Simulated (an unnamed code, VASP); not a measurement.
MgSe in VASP and in the unnamed code

```
CELL_PARAMETERS angstrom
0.00000 2.73627 2.73627
2.69824 0.00000 2.73627
2.69824 2.73627 0.00000
ATOMIC_POSITIONS crystal
Mg 0.00000 0.00000 0.00000
Se 0.50000 0.50000 0.50000
```

Change from the starting cell: uniaxial_x strain -1.4%.

Alike in both runs: task single point; functional PBE; k mesh 8 × 8 × 8; occupations fermi-dirac, width 0.02 eV; no spin polarisation.

|  | VASP | unnamed code |
| --- | --- | --- |
| version | VASP 6.6.1 | unnamed code |
| potentials or method | VASP PAW PBE potentials, release 64 (Mg, Se) | plane waves, PAW |
| plane-wave cutoff (eV) | 520 | 420 |
| valence electrons in the cell | 8 | 26 |

VASP gave:

```
gap on the k mesh at the Fermi level (eV)       : 1.74
pressure (GPa)                                  : 2.1
largest component of the traceless stress (GPa) : 0.91
```

**Question.** What did the unnamed code give for the same quantities?

**Answer.** gap on the k mesh at the Fermi level (eV): 1.76; pressure (GPa): 2.2; largest component of the traceless stress (GPa): 0.91.

The functional is the same, so the differences come from potentials, cutoffs and numerics. The two sets of potentials don't hold the same shells in valence.

A k mesh can miss the band edges.
